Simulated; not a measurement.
All numbers below come from DFT PBE, scalar-relativistic, plane waves, PAW. Settings: cutoff 420 eV, Γ-centred meshes spaced at most about 0.3 Å⁻¹, and about 0.25 Å⁻¹ or finer for metals (2π included), Gaussian smearing. No spin polarisation.

These are static total energies at zero pressure.

Compare these two cells of Al₃Si₂I, each relaxed at this level.

A. Space group Imm2 (No. 44), orthorhombic, a = 4.326 Å, b = 8.496 Å, c = 7.211 Å. Al on a site of symmetry m has 3 Si at 2.55–2.62 Å, 1 I at 2.75 Å and 1 Al at 2.95 Å; around Al on a site of symmetry mm2 lie 4 Si at 2.64 Å and 2 Al at 2.95 Å; Si has 1 Si at 2.46 Å and 5 Al at 2.55–2.64 Å; I has 2 Al at 2.75 Å.

B. Space group I4/mmm (No. 139), tetragonal, a = 4.286 Å, c = 15.269 Å. Around Al on a site of symmetry -4m2 lie 4 Si at 2.54 Å and 4 Al at 3.03 Å; around Al on a site of symmetry 4/mmm lie 2 Si at 2.45 Å and 4 I at 3.03 Å; around Si lie 5 Al at 2.45–2.54 Å; I is surrounded by 4 Al at 3.03 Å.

Question: Which is lower in energy, and by how much?

Answer: B is lower, by 81 meV/atom. A has space group Imm2 (No. 44), 22.1 Å³/atom and no gap on its mesh; B has space group I4/mmm (No. 139), 23.4 Å³/atom and no gap. Counting I or Si atoms around Al (for each partner element, those within 1.25 times its shortest distance or 1.15 times the sum of covalent radii, where it is the nearest in units of that sum or under 1.3; a slash parts the counts of unlike sites), A has Al 4 and B has Al 4/6. A holds Si–Si pairs (shortest 2.46 Å); in B the shortest Si–Si distance is 4.09 Å. The lower one is the more open, so pressure narrows the difference. Even the lower one lies +0.04 eV/atom against the reference forms of the elements (uncorrected), so neither is stable at this level. Both come from invented guesses. The lowest form computed isn't among them: it has space group Amm2 (No. 38), 23.7 Å³/atom and lies 19 meV/atom below the best shown.

Spin–orbit coupling, which can matter for I, is left out. Cells relaxed within their symmetry can be saddle points. Some types were kept out of the candidates beforehand, so the set may lack a known form.
